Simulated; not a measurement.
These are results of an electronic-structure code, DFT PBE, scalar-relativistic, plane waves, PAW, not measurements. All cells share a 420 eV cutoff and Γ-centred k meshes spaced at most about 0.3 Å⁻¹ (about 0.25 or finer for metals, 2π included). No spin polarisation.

All energies are static (0 K, no zero-point motion).

Two forms of IrRu4 were relaxed alike.

A.

Space group I4/m (No. 87). a = 6.042 Å, b = 6.042 Å, c = 3.821 Å, α = 90.00°, β = 90.00°, γ = 90.00°
```csv
atom,site,symmetry,x,y,z
Ru,8h,m..,0.1979,0.5985,0.5000
Ir,2b,4/m..,0.0000,0.0000,0.5000
```

B.

Space group P6_3/mmc (No. 194). a = 2.727 Å, b = 2.727 Å, c = 21.592 Å, α = 90.00°, β = 90.00°, γ = 120.00°
```json
{"atom": "Ru", "site": "4f", "symmetry": "3m.", "x": "0.3333", "y": "0.6667", "z": "0.6483"}
{"atom": "Ru", "site": "4f", "symmetry": "3m.", "x": "0.3333", "y": "0.6667", "z": "0.0498"}
{"atom": "Ir", "site": "2c", "symmetry": "-6m2", "x": "0.3333", "y": "0.6667", "z": "0.2500"}
```

Question: Which is lower in energy, and by how much?

Answer: B is lower, by 66 meV/atom. A has Ru and Ir ordered on fcc sites, space group I4/m (No. 87), 13.9 Å³/atom and no gap on its mesh; B has Ru and Ir ordered on hcp sites, space group P6_3/mmc (No. 194), 13.9 Å³/atom and no gap. Counting all near atoms (those within 1.25 times the shortest distance at each site), A and B both have Ru 12, Ir 12. Both come from invented guesses.

These runs have no spin–orbit coupling, which can matter for Ir. Cells relaxed within their symmetry can be saddle points.
